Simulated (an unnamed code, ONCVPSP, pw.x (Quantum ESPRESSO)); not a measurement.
## pw.x on diamond Sr: one setting changed

Potential: optimised norm-conserving Vanderbilt (ONCV), ONCVPSP 4.0.1.1 (patched build), PBE; core [Ar] 3d10, reference 4s2 4p6 5s2; waves: 4s+5s: rc 2.55 bohr, ncon 4, nbas 8, qcut 3.8 1/bohr, 3 projectors, debl 2 Ha; 4p: rc 2.55 bohr, ncon 4, nbas 7, qcut 5.9 1/bohr, 1 projector; d scattering state at 0.17 Ha: rc 2.00 bohr, ncon 4, nbas 8, qcut 5.7 1/bohr, local; local part: the d channel; core correction: Teter function, fcfact 5, rcfact 1.2. In the d channel the program set the typed energies aside and used 0.050 Ha.

The reference run (k-mesh 8³, cutoffs 50/200 Ry, Fermi–Dirac 0.01 Ry, mixing_beta 0.4, conv_thr 1e-9, no spin) gives -0.01 GPa at 110.108 Å³/atom, where all-electron LAPW gives -0.00 GPa. This run, with its own iteration cap, changes degauss to 0, a wrong or extreme entry chosen on purpose.

```
&control
  calculation='scf', prefix='x', pseudo_dir='./', outdir='./tmp', tstress=.true., disk_io='none'
/
&system
  ibrav=0, nat=2, ntyp=1, ecutwfc=50, ecutrho=200, nbnd=18,
  occupations='smearing', smearing='fd', degauss=0
/
&electrons
  conv_thr=1e-09, mixing_beta=0.4, electron_maxstep=70
/
ATOMIC_SPECIES
Sr 1.0 Sr.UPF
CELL_PARAMETERS angstrom
  0.00000000 4.79298745 4.79298745
  4.79298745 0.00000000 4.79298745
  4.79298745 4.79298745 0.00000000
ATOMIC_POSITIONS crystal
Sr 0.0000 0.0000 0.0000
Sr 0.2500 0.2500 0.2500
K_POINTS automatic
8 8 8 0 0 0
```

```bash
pw.x < Sr.scf.in > Sr.scf.out
```

How does the run end?

It stops with "set_occupations: smearing requires a value for gaussian broadening (degauss)".

```
Error in routine  set_occupations (1):
      smearing requires a value for gaussian broadening (degauss)
```

Cost: one of the runs behind this, made with ONCVPSP, took 3.5 s (wall time) on one thread of Arm Neoverse V2. Command: `oncvpsp.x < Sr.dat > Sr.out`. The host was shared, so the time is rough. Quantum ESPRESSO was version 7.5.
